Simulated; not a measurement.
A run on B₄Sb₃As as one 8-atom ordering (P-43m) on the zincblende lattice left the output below. It starts from the PBE minimum.

The cell given to it:
```xyz
8
Lattice="5.1595 0.0000 0.0000 0.0000 5.1595 0.0000 0.0000 0.0000 5.1595" Properties=species:S:1:pos:R:3 pbc="T T T"
As    0.0000    0.0000    0.0000
B     3.9237    3.9237    3.9237
Sb    2.5797    2.5797    0.0000
B     1.2358    1.2358    3.9237
Sb    2.5797    0.0000    2.5797
B     1.2358    3.9237    1.2358
Sb    0.0000    2.5797    2.5797
B     3.9237    1.2358    1.2358
```

The output, standing remarks left out:
```
Pseudopotential: As, paw, valence charge 15, recommended cutoff 500 eV (meta_gga)
Pseudopotential: B, paw, valence charge 3, recommended cutoff 500 eV (meta_gga)
Pseudopotential: Sb, paw, valence charge 15, recommended cutoff 500 eV (meta_gga)
Functional definition: r2SCAN
Crystal: 8 atoms, lattice volume = 137.347 Å³
Basis set: ecut = 500 eV, 3431 PW (Γ)
Bands: 44, of which v1, the nominal top of the filled ones, is band 36 counted from 1 (35 counted from 0)
Symmetry: 24 space group operations
Space group: P-43m (ITA 215)
k-points: 10 of 64 (time reversal used)
preconditioner: auto → Resta (q_TF=auto, 2.450 Å⁻¹)  ε∞=4.3  [insulator: Δε(μ)=0.930 eV  σ=0.020 eV  ℏωp=17.9 eV]
relax step 1: F+E_penalty+E_count = -24986.14218715 eV  max|allowed force component| = 1.398e-2 eV/Å  Δτ_max = 0.0000 Å  P = -1.483 GPa  Ω = 137.347 Å³
relax step 2: F+E_penalty+E_count = -24986.14993379 eV  max|allowed force component| = 3.919e-2 eV/Å  Δτ_max = 0.0044 Å  P = +0.437 GPa  Ω = 135.001 Å³
relax step 3: F+E_penalty+E_count = -24986.15109745 eV  max|allowed force component| = 1.509e-3 eV/Å  Δτ_max = 0.0039 Å  P = -0.014 GPa  Ω = 135.507 Å³
relax step 4: F+E_penalty+E_count = -24986.15093632 eV  max|allowed force component| = 1.525e-3 eV/Å  Δτ_max = 0.0000 Å  P = -0.016 GPa  Ω = 135.507 Å³  (SCF on a basis re-selected at this cell)
Free energy (F): -24986.150936 eV
Fermi energy:    11.116595 eV
--- Forces (eV/Å), atoms counted from 1 ---
  atom   1  As      0.00000      0.00000      0.00000
  atom   2  B       0.00152      0.00152      0.00152
  atom   3  Sb      0.00000      0.00000      0.00000
  atom   4  B     -0.00152    -0.00152      0.00152
  atom   5  Sb      0.00000      0.00000      0.00000
  atom   6  B     -0.00152      0.00152    -0.00152
  atom   7  Sb      0.00000      0.00000      0.00000
  atom   8  B       0.00152    -0.00152    -0.00152
--- Stress (GPa, compression-positive) ---
       -0.015851       0.000000       0.000000
        0.000000      -0.015851       0.000000
        0.000000       0.000000      -0.015851
  P = ⅓ Tr σ = -0.0159 GPa (-0.159 kbar)
--- Relaxed structure (3 steps of the walk, 3 accepted, 1 SCFs on fresh bases) ---
  F+E_penalty+E_count = -24986.15093632 eV   max|allowed force component| = 1.525e-3 eV/Å
  cell:  # Å, volume = 135.5070 Å³
    - [5.136342, 0.000000, 0.000000]
    - [0.000000, 5.136342, 0.000000]
    - [0.000000, 0.000000, 5.136342]
  atoms:
    - { symbol: As, position: [0.000000, 0.000000, 0.000000] }
    - { symbol: B, position: [0.760430, 0.760430, 0.760430] }
    - { symbol: Sb, position: [0.500000, 0.500000, 0.000000] }
    - { symbol: B, position: [0.239570, 0.239570, 0.760430] }
    - { symbol: Sb, position: [0.500000, 0.000000, 0.500000] }
    - { symbol: B, position: [0.239570, 0.760430, 0.239570] }
    - { symbol: Sb, position: [0.000000, 0.500000, 0.500000] }
    - { symbol: B, position: [0.760430, 0.239570, 0.239570] }
```

Problem. What input produced it? Give the YAML.

Solution.
```yaml
crystal:
  # lattice and atoms as above
kpoints:
  mp_grid: { grid: [4, 4, 4] }
hamiltonian:
  xc: r2scan
scf:
  occupations: { method: fermi_dirac, width: 0.02 }
relax:
  f_tol: 0.005
  cell: {}
```
The relax steps with a changing cell volume need the relax block with cell. Keys that aren't typed take their defaults; thresholds and the kind of smearing can't be read off these lines.

Command: `dft run input.yaml --threads 4 --pin off --max-ram 6451MiB --backend cpu --events-out ev --progress --plain --runs-dir out`. It took 4.4 s on 4 threads of AMD EPYC 9R45 96-Core Processor (Zen 5) (shared host); peak host memory 0.74 GiB.

All values are calculated for a non-magnetic cell, which may be hypothetical.
